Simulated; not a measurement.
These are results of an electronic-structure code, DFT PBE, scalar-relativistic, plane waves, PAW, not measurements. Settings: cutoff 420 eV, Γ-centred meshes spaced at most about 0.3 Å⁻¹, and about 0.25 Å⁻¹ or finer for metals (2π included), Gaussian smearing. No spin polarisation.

Temperature and zero-point effects are left out.

Two forms of Sr3Ta2O were relaxed alike.

A.

```cif
data_structure
_symmetry_space_group_name_H-M 'Cmmm'
_symmetry_Int_Tables_number 65
_cell_length_a 4.5584
_cell_length_b 13.5617
_cell_length_c 6.5329
_cell_angle_alpha 90.000
_cell_angle_beta 90.000
_cell_angle_gamma 90.000
_cell_volume 403.86
loop_
_atom_site_label
_atom_site_type_symbol
_atom_site_symmetry_multiplicity
_atom_site_Wyckoff_symbol
_atom_site_fract_x
_atom_site_fract_y
_atom_site_fract_z
_atom_site_occupancy
Sr1 Sr 4 i 0.00000 0.87319 0.00000 1
Sr2 Sr 2 d 0.00000 0.00000 0.50000 1
Ta1 Ta 4 f 0.75000 0.75000 0.50000 1
O1 O 2 b 0.50000 0.00000 0.00000 1
```

B.

```cif
data_structure
_symmetry_space_group_name_H-M 'P-6m2'
_symmetry_Int_Tables_number 187
_cell_length_a 5.6217
_cell_length_b 5.6217
_cell_length_c 5.8398
_cell_angle_alpha 90.000
_cell_angle_beta 90.000
_cell_angle_gamma 120.000
_cell_volume 159.83
loop_
_atom_site_label
_atom_site_type_symbol
_atom_site_symmetry_multiplicity
_atom_site_Wyckoff_symbol
_atom_site_fract_x
_atom_site_fract_y
_atom_site_fract_z
_atom_site_occupancy
Sr1 Sr 1 b 0.00000 0.00000 0.50000 1
Sr2 Sr 1 c 0.33333 0.66667 0.00000 1
Sr3 Sr 1 d 0.33333 0.66667 0.50000 1
Ta1 Ta 2 i 0.66667 0.33333 0.29465 1
O1 O 1 a 0.00000 0.00000 0.00000 1
```

Question: Which is lower in energy, and by how much?

Answer: A is lower, by 0.35 eV/atom. A has space group Cmmm (No. 65), 33.7 Å³/atom and no gap on its mesh; B has space group P-6m2 (No. 187), 26.6 Å³/atom and no gap. Counting Sr or Ta atoms around O (for each partner element, those within 1.25 times its shortest distance or 1.15 times the sum of covalent radii, where it is the nearest in units of that sum or under 1.3), A has O 4 and B has O 5. The lower one is the more open, so pressure narrows the difference. Even the lower one lies +0.50 eV/atom against the reference forms of the elements (uncorrected), so neither is stable at this level. In A, around Sr on a site of symmetry m2m lie 2 O at 2.86 Å, 1 Sr at 3.44 Å, 2 Sr at 3.69 Å, 4 Ta at 3.84 Å and 2 Sr at 4.04 Å; Ta is surrounded by 2 Ta at 2.28 Å, 2 Sr at 3.58 Å and 4 Sr at 3.84 Å; O has 4 Sr at 2.86 Å and 4 Sr at 3.98 Å; 1 more site not described. In B, Sr on its first site is surrounded by 2 O at 2.92 Å, 3 Sr at 3.25 Å and 6 Ta at 3.46 Å; Ta is surrounded by 1 Ta at 2.40 Å, 1 Ta at 3.44 Å, 6 Sr at 3.46 Å, 3 Sr at 3.67 Å and 3 O at 3.67 Å; O has 2 Sr at 2.92 Å, 3 Sr at 3.25 Å and 6 Ta at 3.67 Å; 2 more sites not described. Both come from invented guesses. The lowest form computed isn't among them: it has space group P4mm (No. 99), 27.8 Å³/atom and lies 0.34 eV/atom below the best shown.

These runs have no spin–orbit coupling, which can matter for Ta. Cells relaxed within their symmetry can be saddle points. Some types were kept out of the candidates beforehand, so the set may lack a known form.
